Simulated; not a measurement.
Input and command of a calculation (plane waves; scalar-relativistic PAW potentials unless the input names others):

```yaml
crystal:
  lattice:
    - [4.0652362505, 0.0, 0.0]
    - [-2.0326181253, 3.5205978653, 0.0]
    - [0.0, 0.0, 5.6892355459]
  atoms:
    - { symbol: Rh, position: [0.0, 0.0, 0.0] }
    - { symbol: Te, position: [0.3333333333, 0.6666666667, 0.25] }
    - { symbol: Rh, position: [0.0, 0.0, 0.5] }
    - { symbol: Te, position: [0.6666666667, 0.3333333333, 0.75] }
basis:
  ecutwfc: 420
kpoints:
  mp_grid: { grid: [21, 20, 13] }
hamiltonian:
  xc: pbe
scf:
  occupations: { method: gaussian, width: 0.1 }
  max_iter: 100
output:
  forces: true
  eigenvalues: true
  stress: true
```

```bash
dft run input.yaml --threads 1 --pin off --max-ram 2560MiB --backend cpu --events-out ev --progress --plain --runs-dir out
```

Abridged log:
```
Warning: crystal.symmetry: narrowed to the stabiliser of the k-point mesh — unitary ops 24 → 4; excluded 20 operations that carry a point of the 21×20×13 mesh (shift [0, 0, 0]) off the mesh (the run samples exactly the mesh kpoints.mp_grid names, as under crystal.symmetry.detect: false, and its converged state has the mesh's symmetry, not the crystal's; ε∞, the Born charges and the force constants of a linear response (`dielectric:` by the response, `phonons.method: dfpt`) are averaged over those of the crystal's operations that the state keeps within a tolerance, where `mesh_tensors`, `unaver ...
Basis set: ecut = 420 eV, 1603 PW (Γ), exchange–correlation on 60×60×80 points (8 copies of the dense FFT grid, shifted against one another)
Bands: 40, of which v1, the nominal top of the filled ones, is band 33 counted from 1 (32 counted from 0)
Symmetry: 4 space group operations
k-points: 1477 of 5460
SCF iter   1: F=—  HF=-26766.874174 eV  |F-HF|=—  |Δ(HF+E_count)|=         —  Δρ=2.73e-3  dr2=1.53e-3  ethr=1.77e-3  ⟨swp⟩=6.5  Hψ=233099  notcnv=0  defer=56
SCF iter   2: F=—  HF=-26766.876135 eV  |F-HF|=—  |Δ(HF+E_count)|=   1.96e-3  Δρ=9.37e-4  dr2=4.32e-4  ethr=2.32e-6  ⟨swp⟩=2.9  Hψ=122745  notcnv=0  defer=67
SCF iter   3: F=—  HF=-26766.876046 eV  |F-HF|=—  |Δ(HF+E_count)|=   8.87e-5  Δρ=2.80e-4  dr2=3.23e-5  ethr=6.55e-7  ⟨swp⟩=2.0  Hψ=102346  notcnv=0  defer=67
SCF iter   4: F=—  HF=-26766.876042 eV  |F-HF|=—  |Δ(HF+E_count)|=   4.44e-6  Δρ=4.61e-5  dr2=5.61e-7  ethr=4.89e-8  ⟨swp⟩=2.0  Hψ=105378  notcnv=0  defer=67
SCF iter   5: F=-26766.876042 eV  HF=-26766.876042 eV  |F-HF|=3.03e-8  |Δ(HF+E_count)|=   1.06e-7  Δρ=9.72e-6  dr2=5.35e-8  ethr=8.50e-10  ⟨swp⟩=2.0  Hψ=102729  notcnv=0  defer=67
SCF iter   6: F=-26766.876042 eV  HF=-26766.876042 eV  |F-HF|=5.38e-10  |Δ(HF+E_count)|=   7.04e-9  Δρ=1.91e-6  dr2=1.58e-9  ethr=8.10e-11  ⟨swp⟩=6.6  Hψ=243719  notcnv=0
SCF 1 converged in 6 iterations: F = -26766.876042 eV  dr2 = 1.58e-9
SCF converged after 6 iterations
Free energy (F): -26766.876042 eV
Harris-Foulkes:  -26766.876042 eV  (|F-HF|=5.38e-10)
Internal energy: -26766.862254 eV  (E = F + TS)
E sigma→0 (E₀):  -26766.869148 eV
Entropy (-TS):   -0.013788 eV (-3.447 meV/atom)
Fermi energy:    15.782335 eV
--- Forces (eV/Å), atoms counted from 1 ---
  atom   1  Rh     0.00000000     0.00000000     0.00000000
  atom   2  Te    -0.00031816    -0.00041664     0.00000000
  atom   3  Rh     0.00000000     0.00000000     0.00000000
  atom   4  Te     0.00031816     0.00041664     0.00000000
--- Stress (GPa, compression-positive) ---
       -0.076426      -0.005520       0.000000
       -0.005520      -0.064784       0.000000
        0.000000       0.000000       0.077331
  P = ⅓ Tr σ = -0.0213 GPa (-0.213 kbar)
```

One setting here is unusual or wrong in general: a mesh that breaks the symmetry (kpoints.mp_grid.grid: [21, 21, 12] → [21, 20, 13]). For this cell it did little harm to the result: the run converged in 6 SCF iterations (reference: 6) with an energy at zero smearing 0.53 meV/atom above the reference's, pressure -0.02 GPa, largest force 0.001 eV/Å, no gap on the mesh. The program drops the symmetry operations that the mesh breaks, which leaves more k-points to solve, 1477 here. A reference run from the same start on usual settings converged with pressure -0.03 GPa, largest force 0.000 eV/Å, no gap on the mesh.

The run took 96 s on 1 thread of Intel(R) Xeon(R) 6975P-C (Granite Rapids), on a shared host, peak memory 2.6 GiB.